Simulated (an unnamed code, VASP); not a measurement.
# SrICl (1T-SrClI, 2 layers, AB stacking) in two plane-wave programs, part 2 of 2

Aim: how closely do two programs agree when they are given the same cell, functional and k mesh? Of the first pair: The structure shown is the start of the unnamed-code relaxation below; VASP solves that cell, so the two are compared at the walk's first step.

VASP 6.6.1 and the unnamed code.

So far: Starting point; the unnamed code: relaxation, PBE with D3(BJ).

### Step 3. VASP: single point, PBE with D3(BJ), start cell, pair 1

Level of this step: VASP Kohn-Sham DFT of a periodic cell, PBE with D3(BJ), VASP PAW PBE potentials, recommended; plane waves and PAW (I, Sr_sv, Cl) (VASP).

The same cell, functional, mesh and smearing now go to VASP, with its own data sets.

Lines of VASP's logs that name or quote its potential files are left out.

INCAR

```
SYSTEM = SrICl
ALGO = Normal
DIPOL = 0.5 0.5 0.504
EDIFF = 1E-6
ENCUT = 520
GGA = PE
IDIPOL = 3
ISIF = 2
ISMEAR = -1
IVDW = 12
LASPH = .TRUE.
LCHARG = .FALSE.
LDIPOL = .TRUE.
LREAL = .FALSE.
LWAVE = .FALSE.
NBANDS = 33
NELM = 100
PREC = Accurate
SIGMA = 0.05
```

POSCAR

```
SrICl
1.0
    4.2652150000      0.0000000000      0.0000000000
   -2.1326075000      3.6937845426      0.0000000000
    0.0000000000      0.0000000000     27.6149562070
I Sr Cl
2 2 2
Direct
    0.6666666667      0.3333333333      0.3078042180
    0.0000000000      0.0000000000      0.5597502306
    0.0000000000      0.0000000000      0.3853008811
    0.3333333333      0.6666666667      0.6372468937
    0.3333333333      0.6666666667      0.4402497694
    0.6666666667      0.3333333333      0.6921957820
```

KPOINTS

```
k-points
0
G
  6 6 1
  0 0 0
```

PAW data sets: I, Sr_sv and Cl (PBE family, release 64).

Run with:

```console
$ mpirun -np 1 vasp_std > vasp.out
```

Numbers of over 12 decimals in the logs are rounded to 6 here.

Log:

```text
[banner, memory and clock lines left out]
POSCAR found type information on POSCAR I SrCl
 POSCAR found :  3 types and       6 ions
 LDA part: xc-table for (Slater+PW92), standard interpolation
 POSCAR, INCAR and KPOINTS ok, starting setup
 FFT: planning ... GRIDC
 FFT: planning ... GRID_SOFT
 FFT: planning ... GRID
 WAVECAR not read
 entering main loop
N       E                     dE             d eps       ncg     rms          rms(c)
DAV:   1     0.390862842666E+03    0.39086E+03   -0.18842E+04   486   0.113E+03
DAV:   2     0.280400723833E+02   -0.36282E+03   -0.35192E+03   638   0.257E+02
DAV:   3    -0.204118593592E+02   -0.48452E+02   -0.48174E+02   690   0.841E+01
DAV:   4    -0.223051704485E+02   -0.18933E+01   -0.18859E+01   668   0.189E+01
DAV:   5    -0.224380761338E+02   -0.13291E+00   -0.13285E+00   804   0.377E+00    0.242E+01
DAV:   6    -0.220133420779E+02    0.42473E+00   -0.91608E-01   604   0.400E+00    0.144E+01
DAV:   7    -0.220263706849E+02   -0.13029E-01   -0.93468E-01   588   0.425E+00    0.154E+00
DAV:   8    -0.220177164328E+02    0.86543E-02   -0.13005E-01   612   0.148E+00    0.826E-01
DAV:   9    -0.220192485783E+02   -0.15321E-02   -0.99216E-03   620   0.414E-01    0.376E-01
DAV:  10    -0.220196656932E+02   -0.41711E-03   -0.16311E-03   652   0.197E-01    0.107E-01
DAV:  11    -0.220198059149E+02   -0.14022E-03   -0.58679E-04   644   0.115E-01    0.695E-02
DAV:  12    -0.220198949820E+02   -0.89067E-04   -0.12059E-04   652   0.412E-02    0.363E-02
DAV:  13    -0.220200134220E+02   -0.11844E-03   -0.87051E-05   572   0.427E-02    0.129E-02
DAV:  14    -0.220201692604E+02   -0.15584E-03   -0.50878E-05   572   0.247E-02    0.104E-02
DAV:  15    -0.220203580839E+02   -0.18882E-03   -0.23807E-05   531   0.186E-02    0.611E-03
DAV:  16    -0.220204451781E+02   -0.87094E-04   -0.95585E-06   531   0.957E-03    0.400E-03
DAV:  17    -0.220204828273E+02   -0.37649E-04   -0.26444E-06   532   0.524E-03    0.200E-03
DAV:  18    -0.220204992650E+02   -0.16438E-04   -0.71316E-07   484   0.253E-03    0.106E-03
DAV:  19    -0.220205061090E+02   -0.68440E-05   -0.39383E-07   436   0.160E-03    0.861E-04
DAV:  20    -0.220205182529E+02   -0.12144E-04   -0.33530E-07   444   0.143E-03    0.610E-04
DAV:  21    -0.220205246132E+02   -0.63603E-05   -0.17910E-07   404   0.913E-04    0.746E-04
DAV:  22    -0.220205279108E+02   -0.32976E-05   -0.91754E-08   412   0.690E-04    0.355E-04
DAV:  23    -0.220205288269E+02   -0.91618E-06   -0.24456E-08   420   0.389E-04
   1 F= -.23264799E+02 E0= -.23264799E+02  d E =-.101687E-10
```

OUTCAR, selected parts (step 3):

```text
 ion  position               nearest neighbor table
   1  0.667  0.333  0.308-   3 3.26   3 3.26   3 3.26
   2  0.000  0.000  0.560-   4 3.26   4 3.26   4 3.26
   3  0.000  0.000  0.385-   5 2.89   5 2.89   5 2.89   1 3.26   1 3.26   1 3.26
   4  0.333  0.667  0.637-   6 2.89   6 2.89   6 2.89   2 3.26   2 3.26   2 3.26
   5  0.333  0.667  0.440-   3 2.89   3 2.89   3 2.89
   6  0.667  0.333  0.692-   4 2.89   4 2.89   4 2.89

----------------------------------------------------------------------------------------

  volume of cell :     435.0677

  direct lattice vectors                    reciprocal lattice vectors
     4.265215000  0.000000000  0.000000000     0.234454770  0.135362524  0.000000000
    -2.132607500  3.693784543  0.000000000     0.000000000  0.270725049  0.000000000
     0.000000000  0.000000000 27.614956207     0.000000000  0.000000000  0.036212261

 Following reciprocal coordinates:
            Coordinates               Weight
  0.000000  0.000000  0.000000      1.000000
  0.166667  0.000000  0.000000      6.000000
  0.333333  0.000000  0.000000      6.000000
  0.500000  0.000000  0.000000      3.000000
  0.166667  0.166667  0.000000      6.000000
  0.333333  0.166667  0.000000     12.000000
  0.333333  0.333333  0.000000      2.000000
[...]
30       2.5274      0.00000
     31       2.6710      0.00000
     32       2.6710      0.00000
     33       3.0491      0.00000

 k-point     2 :       0.1667    0.0000    0.0000
  band No.  band energies     occupation
      1     -36.9570      2.00000
      2     -36.4311      2.00000
      3     -19.1719      2.00000
      4     -19.0128      2.00000
      5     -18.9585      2.00000
      6     -18.6476      2.00000
      7     -18.4870      2.00000
      8     -18.4325      2.00000
      9     -16.9952      2.00000
     10     -16.4809      2.00000
     11     -13.7890      2.00000
     12     -13.2523      2.00000
     13      -5.7808      2.00000
     14      -5.5982      2.00000
     15      -5.4086      2.00000
     16      -5.3059      2.00000
     17      -5.1055      2.00000
     18      -4.8978      2.00000
     19      -3.9585      2.00000
     20      -3.5114      2.00000
     21      -3.3811      2.00000
     22      -2.9103      2.00000
     23      -2.8708      2.00000
     24      -2.3774      2.00000
     25       1.3954      0.00000
     26       1.8138      0.00000
     27       1.9442      0.00000
     28       2.2333      0.00000
     29       2.4498      0.00000
     30       2.4908      0.00000
     31       2.9125      0.00000
     32       3.0123      0.00000
     33       3.4257      0.00000

 k-point     3 :       0.3333    0.0000    0.0000
  band No.  band energies     occupation
      1     -36.9509      2.00000
      2     -36.4250      2.00000
      3     -19.2661      2.00000
      4     -19.0124      2.00000
      5     -18.9825      2.00000
      6     -18.7412      2.00000
      7     -18.4870      2.00000
      8     -18.4565      2.00000
      9     -16.9353      2.00000
     10     -16.4201      2.00000
     11     -13.6486      2.00000
     12     -13.1111      2.00000
     13      -5.9280      2.00000
     14      -5.5385      2.00000
     15      -5.4380      2.00000
     16      -5.4295      2.00000
     17      -5.1260      2.00000
     18      -4.9218      2.00000
     19      -4.2995      2.00000
     20      -3.8954      2.00000
     21      -3.8093      2.00000
     22      -3.3864      2.00000
     23      -3.1519      2.00000
     24      -2.6216      2.00000
     25       0.9643      0.00000
     26       1.4983      0.00000
     27       2.3901      0.00000
     28       2.7705      0.00000
     29       2.9631      0.00000
     30       3.3134      0.00000
     31       3.5147      0.00000
     32       3.8338      0.00000
     33       3.9500      0.00000

 k-point     4 :       0.5000    0.0000    0.0000
  band No.  band energies     occupation
      1     -36.9478      2.00000
      2     -36.4219      2.00000
      3     -19.3356      2.00000
      4     -18.9944      2.00000
      5     -18.9803      2.00000
      6     -18.8105      2.00000
      7     -18.4684      2.00000
      8     -18.4550      2.00000
      9     -16.9179      2.00000
     10     -16.4023      2.00000
     11     -13.5703      2.00000
     12     -13.0324      2.00000
     13      -6.0775      2.00000
     14      -5.5976      2.00000
     15      -5.4478      2.00000
     16      -5.4436      2.00000
     17      -5.0790      2.00000
     18      -4.9375      2.00000
     19      -4.6034      2.00000
     20      -4.1719      2.00000
     21      -3.8612      2.00000
     22      -3.3503      2.00000
     23      -3.2567      2.00000
     24      -2.7277      2.00000
     25       0.7374      0.00000
     26       1.2815      0.00000
     27       2.9460      0.00000
     28       3.2705      0.00000
     29       3.5638      0.00000
     30       3.6818      0.00000
     31       3.8553      0.00000
     32       4.0570      0.00000
     33       4.1252      0.00000

------------------------ aborting loop because EDIFF is reached ----------------------------------------

 vacuum level on the upper side and lower side of the slab       (xc-potential included)        -0.681         0.311

 Edisp (eV)   -1.24427

 E8    (eV) :    -0.5858

  FORCE on cell =-STRESS in cart. coord.  units (eV):
  Direction    XX          YY          ZZ          XY          YZ          ZX
  --------------------------------------------------------------------------------------
  augment  -104.93182  -104.93183  -104.20853    -0.00001    -0.00000     0.00000
  -------------------------------------------------------------------------------------
  Total       2.60673     2.60673    -2.01728     0.00000     0.00000     0.00000
  in kB       9.59954     9.59954    -7.42882     0.00000     0.00000     0.00000
  external pressure =        3.92 kB  Pullay stress =        0.00 kB

 VOLUME and BASIS-vectors are now :
 -----------------------------------------------------------------------------
  energy-cutoff  :      520.00
  volume of cell :      435.07
      direct lattice vectors                 reciprocal lattice vectors
     4.265215000  0.000000000  0.000000000     0.234454770  0.135362524  0.000000000
    -2.132607500  3.693784543  0.000000000     0.000000000  0.270725049  0.000000000
     0.000000000  0.000000000 27.614956207     0.000000000  0.000000000  0.036212261

 POSITION                                       TOTAL-FORCE (eV/Angst)
 -----------------------------------------------------------------------------------
      2.13261      1.23126      8.50000         0.000000      0.000000      0.311828
      0.00000      0.00000     15.45748         0.000000      0.000000      0.297187
      0.00000      0.00000     10.64007         0.000000     -0.000000     -0.126843
     -0.00000      2.46252     17.59755        -0.000000      0.000000     -0.191326
     -0.00000      2.46252     12.15748         0.000000     -0.000000     -0.151424
      2.13261      1.23126     19.11496        -0.000000     -0.000000     -0.139422
 -----------------------------------------------------------------------------------
    total drift:                               -0.000000      0.000000     -0.000438

  FREE ENERGIE OF THE ION-ELECTRON SYSTEM (eV)
  ---------------------------------------------------
  free  energy   TOTEN  =       -23.2647987284 eV

  energy  without entropy=      -23.2647987284  energy(sigma->0) =      -23.26479873

 vacuum level on the upper side and lower side of the slab         3.111         4.122

[... 3 further parts left out ...]
```

### Step 4. Side by side

Known differences besides the potentials themselves: the data sets hold 68 valence electrons in the unnamed code (on its default PAW (the set named soft_2) files) and 48 in VASP; the cutoff is 420 eV in the unnamed code and 520 eV in VASP. Total energies have different zeros and are not compared.

Forces (eV/Å; atoms numbered as in POSCAR):

| atom | unnamed code x, y, z | VASP x, y, z |
| --- | --- | --- |
| I1 | 0.000, 0.000, 0.331 | 0.000, 0.000, 0.312 |
| I2 | 0.000, 0.000, 0.316 | 0.000, 0.000, 0.297 |
| Sr3 | 0.000, 0.000, -0.123 | 0.000, 0.000, -0.127 |
| Sr4 | 0.000, 0.000, -0.188 | 0.000, 0.000, -0.191 |
| Cl5 | 0.000, 0.000, -0.174 | 0.000, 0.000, -0.151 |
| Cl6 | 0.000, 0.000, -0.162 | 0.000, 0.000, -0.139 |

The forces differ by 9.8 meV/Å r.m.s., which is 7.8 % of the r.m.s. force of 0.125 eV/Å (both taken over all components). Where the cell holds vacuum, a pressure given here is an average over it and none of the material.

### Step 5. The unnamed code: relaxation, PBE with D3(BJ)

This run makes the geometry at which the two programs are then compared.

The structure compared here is the end of the unnamed-code relaxation.

This is the run of step 2 again, met here at its other cell.

### Step 6. VASP: single point, PBE with D3(BJ), cell relaxed in part, pair 2

The same cell, functional, mesh and smearing now go to VASP, with its own data sets.

INCAR

```
PREC     = Accurate       # precision mode
ENCUT    = 520            # plane-wave cutoff, eV
EDIFF    = 1E-7           # SCF threshold, eV
ISMEAR   = -1             # smearing method
SIGMA    = 0.05           # smearing width, eV
LREAL    = F              # projectors in reciprocal space
LASPH    = T              # aspherical terms in the spheres
NELM     = 80             # most SCF steps
ALGO     = Normal         # electronic algorithm
ISIF     = 2              # what is computed and relaxed
LWAVE    = F              # write WAVECAR
LCHARG   = F              # write CHGCAR
LDIPOL   = T            
IDIPOL   = 3            
DIPOL    = 0.5 0.5 0.504
GGA      = PE             # functional
IVDW     = 12             # dispersion correction
NBANDS   = 33             # bands
```

POSCAR

```
SrICl
1.0
    4.5611248104      0.0000000000      0.0000000000
   -2.2805624052      3.9500499556      0.0000000000
    0.0000000000      0.0000000000     27.6149562070
I Sr Cl
2 2 2
Direct
    0.6666666667      0.3333333333      0.3297857838
    0.0000000000      0.0000000000      0.5540615800
    0.0000000000      0.0000000000      0.3994274693
    0.3333333333      0.6666666667      0.6232123382
    0.3333333333      0.6666666667      0.4456719305
    0.6666666667      0.3333333333      0.6703886730
```

KPOINTS

```
Automatic mesh
0
Gamma
  6 6 1
```

Run with:

```console
$ mpirun -np 1 vasp_std > vasp.out
```

Log:

```text
[... set-up lines as in an earlier step ...]
 entering main loop
N       E                     dE             d eps       ncg     rms          rms(c)
DAV:   1     0.399072150762E+03    0.39907E+03   -0.18364E+04   486   0.111E+03
DAV:   2     0.337639520387E+02   -0.36531E+03   -0.35284E+03   640   0.248E+02
DAV:   3    -0.204532390337E+02   -0.54217E+02   -0.53944E+02   699   0.860E+01
DAV:   4    -0.226370861861E+02   -0.21838E+01   -0.21753E+01   596   0.207E+01
[...]
DAV:  26    -0.223608548014E+02   -0.25697E-06   -0.32359E-09   420   0.164E-04    0.448E-05
DAV:  27    -0.223608549129E+02   -0.11156E-06   -0.45205E-10   412   0.105E-04    0.201E-05
DAV:  28    -0.223608549654E+02   -0.52480E-07    0.73103E-10   412   0.841E-05
   1 F= -.23539908E+02 E0= -.23539908E+02  d E =-.208597E-10
```

Hardware: 1 MPI rank of an x86-64 processor (model not recorded), shared host.

Parts of OUTCAR (step 6):

```text
 Edisp (eV)   -1.17905

 POSITION                                       TOTAL-FORCE (eV/Angst)
 -----------------------------------------------------------------------------------
      2.28056      1.31668      9.10702         0.000000      0.000000     -0.016726
      0.00000      0.00000     15.30039        -0.000000      0.000000     -0.018591
      0.00000      0.00000     11.03017        -0.000000      0.000000     -0.001217
     -0.00000      2.63337     17.20998         0.000000     -0.000000      0.001196
     -0.00000      2.63337     12.30721        -0.000000     -0.000000      0.018689
      2.28056      1.31668     18.51275         0.000000      0.000000      0.016649
 -----------------------------------------------------------------------------------
    total drift:                               -0.000000      0.000000      0.000369

  FREE ENERGIE OF THE ION-ELECTRON SYSTEM (eV)
  ---------------------------------------------------
  free  energy   TOTEN  =       -23.5399075254 eV

  energy  without entropy=      -23.5399075254  energy(sigma->0) =      -23.53990753
```

### Step 7. Comparison

What differs besides the data sets and the points named for the pairs above, as far as they apply: the data sets hold 68 valence electrons in the unnamed code (on its default PAW (the set named soft_2) files) and 48 in VASP; the unnamed code's pressure holds a Pulay correction, VASP's none. Total energies have different zeros and are not compared.

Compared:

| quantity | unnamed code | VASP | difference |
| --- | --- | --- | --- |
| pressure (GPa) | 0.00 | 0.03 | -0.03 |
| gap on the k mesh (eV) | 3.491 | 3.481 | +0.010 |

The largest component of a force difference here is 18 meV/Å. A gap on the mesh is an upper bound, since the band edges may lie between its points. Where the cell holds vacuum, a pressure given here is an average over it and none of the material.

### Step 8. Results

- r.m.s. force difference (single point, PBE with D3(BJ), start cell, pair 1): 9.8 meV/Å
- difference in gap on the k mesh (single point, PBE with D3(BJ), cell relaxed in part, pair 2): 0.010 eV
- r.m.s. force difference (single point, PBE with D3(BJ), cell relaxed in part, pair 2): 8.2 meV/Å

What this shows: The r.m.s. force difference is 9.8 meV/Å (single point, PBE with D3(BJ), start cell, pair 1), within the 12 meV/Å picked in this series as the mark of a large difference. The data sets hold unlike numbers of valence electrons (68 in the unnamed code and 48 in VASP), so part of the differences may come from the potentials. Such differences can come from data sets, numerical settings and the points named under the comparisons, not from the functional's error against experiment.

[Lines on the potential files, build, host, timing and source positions are cut from VASP's logs without a mark.]

[Logs are printed without paths, hosts, clocks, repeated set-up lines and the standing remarks that a program may print on its own settings, such as how far it seeks lower states.]

[Hosts, paths, dates, database ids (printed as entryN), source tags and the programs' standing remarks are cut or masked in the printed files.]

[VASP runs that did not converge can be left out without a line of their own.]
